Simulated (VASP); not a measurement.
Runs of VASP 6.6.1 on CdTe. All rows change the cell; the cell of one of them follows. Symmetry: I-4m2, No. 119, tetragonal system. The conventional cell has a = 4.639 Å, b = 4.639 Å, c = 6.432 Å, α = 90.00°, β = 90.00°, γ = 90.00°. Cd (site symmetry -4m2) is surrounded by 4 Te at 2.82 Å. Around Te (site symmetry -4m2) lie 4 Cd at 2.82 Å. The cell was built by a generator and needn't be a form met in nature.

```csv
level,cell,k mesh,smearing,exchange at q = 0,grid for exact exchange (PRECFOCK),screening parameter,gap on the mesh (eV),pressure (GPa),largest force (eV/Å)
PBE,uniaxial_z strain -1.9%,6 × 6 × 6,fermi-dirac 0.02 eV,-,-,-,0.68,1.9,-
HSE06,shear_xy strain +3.2%,4 × 4 × 4,gaussian 0.01 eV,truncated,Normal,0.2079 1/A,(b),0.2,0.01
r2SCAN,shear_xy strain +3.2%,6 × 6 × 6,gaussian 0.01 eV,-,-,-,1.06,0.1,-
HSE06,epitaxial_111 strain +3.3%,4 × 4 × 4,gaussian 0.01 eV,truncated,Normal,0.2079 1/A,(c),-1.2,(a)
```

Alike in all rows: task single point; potentials or basis VASP PAW PBE potentials, release 64 (Cd, Te); no spin polarisation; cutoff (eV) 520.

Problem. Fill in the values left out.

Solution. (a) 0.02; (b) 1.35; (c) 1.16.

Caveats: spin-orbit coupling is left out, which moves the levels of the heavy elements; the PAW data sets were made with another functional, which shifts forces and pressure a little (some runs).

A k mesh can miss the band edges, and the runs leave out spin-orbit coupling on Cd, Te.

Wall time of the runs with 2 atoms in the input: PBE single point, 41 s; r2SCAN single point, 2.8 min; HSE06 single point (2 runs), 28 to 42 min each. They ran on one MPI rank of Intel Xeon Platinum 8488C (Sapphire Rapids). Launch command: `mpirun -np 1 vasp_std > vasp.out`. Each time covers all that its run computed. The hosts were shared, so the times are rough.
